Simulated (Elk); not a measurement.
## Sc (bcc type) with the speed of light scaled

```
Sc
1.0
    -1.83536    1.83536    1.83536
     1.83536   -1.83536    1.83536
     1.83536    1.83536   -1.83536
Sc
1
Direct
  0.00000 0.00000 0.00000
```

This is a prototype cell at a chosen volume, and whether it is the ground state is a separate question.

All numbers are PBE results (with spin–orbit coupling) from Elk 11.2.3 (with local patches), with a Γ-centred 15×15×15 k mesh, Fermi–Dirac smearing of 0.082 eV, R·Kmax = 7.5, lmax = 8, sphere radii Sc 2.60 bohr, no spin polarisation. Methods: all-electron APW+lo with Dirac cores.

Elk's basis wasn't converged run by run.

The speed of light is multiplied by the factor in the first column at a fixed cell: 100 is the non-relativistic limit, and factors under 1 make relativity stronger than in nature. Core levels are depths below the Fermi level (valence top where gapped); d and s states are counted within 12 eV under the Fermi level.

```
c/c0  N(EF), interpolated DOS (states/eV/atom)  Sc 2s (eV)  Sc 2p splitting (eV)  centre of filled d (eV)  filled s in the sphere (e)  sphere electrons − Z, Sc
0.85                                      2.59       470.7                  6.46                    -0.76                        0.27                    -1.622
   1                                         ?       468.7                  4.64                    -0.75                        0.27                    -1.618
 1.5                                         ?       466.0                  2.05                    -0.75                        0.27                    -1.612
 100                                         ?       463.9                  0.00                    -0.74                        0.27                    -1.608
```

Problem. What belongs in the row "100", column "N(EF), interpolated DOS (states/eV/atom)"?

Solution. 2.63.

Problem. Fill in "N(EF), interpolated DOS (states/eV/atom)" for the row "1.5".

Solution. 2.62.

Problem. Give the missing entry: row "1", column "N(EF), interpolated DOS (states/eV/atom)".

Solution. 2.60.

Run times: 4 timed runs behind this took 94 s to 1.9 min of wall time each, on one thread of Intel Xeon Platinum 8259CL (Skylake/Cascade Lake). Launch command: `OMP_NUM_THREADS=1 elk`. The hosts were shared, so the times are rough.
